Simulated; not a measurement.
The calculation used DFT PBE, scalar-relativistic, plane waves, PAW. Settings: cutoff 420 eV, Γ-centred meshes spaced at most about 0.3 Å⁻¹ (2π included), Gaussian smearing. No spin polarisation in the final relaxations.

Temperature and zero-point effects are left out.

Compare these two cells of Ce₃HfO₈, each relaxed at this level.

A.

```
Ce Hf O
1.0
     1.90593    1.10039   12.34484
    -1.90593    1.10039   12.34484
     0.00000   -2.20078   12.34484
Ce Hf O
3 1 8
Direct
  0.75333 0.75333 0.75333
  0.00000 0.00000 0.00000
  0.24667 0.24667 0.24667
  0.50000 0.50000 0.50000
  0.06502 0.06502 0.06502
  0.31165 0.31165 0.31165
  0.55771 0.55771 0.55771
  0.81639 0.81639 0.81639
  0.68835 0.68835 0.68835
  0.93498 0.93498 0.93498
  0.18361 0.18361 0.18361
  0.44229 0.44229 0.44229
```

B.

```
Ce Hf O
1.0
     5.37382    0.00000    0.00000
     0.00000    5.37382    0.00000
     0.00000    0.00000    5.37382
Ce Hf O
3 1 8
Direct
  0.00000 0.00000 0.50000
  0.50000 0.00000 0.00000
  0.00000 0.50000 0.00000
  0.50000 0.50000 0.50000
  0.25753 0.25753 0.74247
  0.74247 0.25753 0.25753
  0.25753 0.74247 0.25753
  0.74247 0.74247 0.74247
  0.74247 0.74247 0.25753
  0.25753 0.74247 0.74247
  0.74247 0.25753 0.74247
  0.25753 0.25753 0.25753
```

Task: Which arrangement of the elements on these sites is preferred, and by what margin?

Result: A is lower, by 15 meV/atom. The two share one framework of sites and differ in which element sits where. A has Ce and Hf ordered on fluorite sites, space group R-3m (No. 166), 12.9 Å³/atom and a gap of 1.59 eV on its mesh; B has Ce and Hf ordered on fluorite sites, space group Pm-3m (No. 221), 12.9 Å³/atom and a gap of 1.86 eV. Counting O atoms around Ce and Hf (those within 1.25 times the shortest such distance or 1.15 times the sum of covalent radii), A and B both have Ce 8, Hf 8. In A, around Ce on a site of symmetry 3m lie 8 O at 2.34–2.41 Å and 3 Hf at 3.69 Å; Hf is surrounded by 2 O at 2.14 Å, 6 O at 2.29 Å and 6 Ce at 3.69 Å; around O on its first site lie 4 Ce at 2.34–2.41 Å and 6 O at 2.72–2.74 Å; 4 more sites not described. In B, around Ce lie 8 O at 2.35 Å, 4 Hf at 3.80 Å and 8 Ce at 3.80 Å; around Hf lie 8 O at 2.26 Å and 12 Ce at 3.80 Å; O is surrounded by 1 Hf at 2.26 Å, 3 Ce at 2.35 Å, 3 O at 2.61 Å and 3 O at 2.77 Å. Both come from invented guesses.

These runs have no spin–orbit coupling, which can matter for Hf. Kohn–Sham gaps at this level usually fall short of measured ones. The 4f shell of Ce is treated without a Hubbard U, which places its levels poorly. Cells relaxed within their symmetry can be saddle points.

Time and hardware: of two of the runs behind this (PBE cell relaxation; inputs of 12 atoms), the shorter needed 73 s of wall time and the longer 13 min, on one thread of Intel Xeon at 2.5 GHz (Skylake/Cascade Lake). Launch command: `dft run input.yaml --threads 1 --pin off --max-ram 2560MiB --backend cpu --events-out ev --progress --plain --runs-dir out`. The hosts were shared, and the program was a development build.
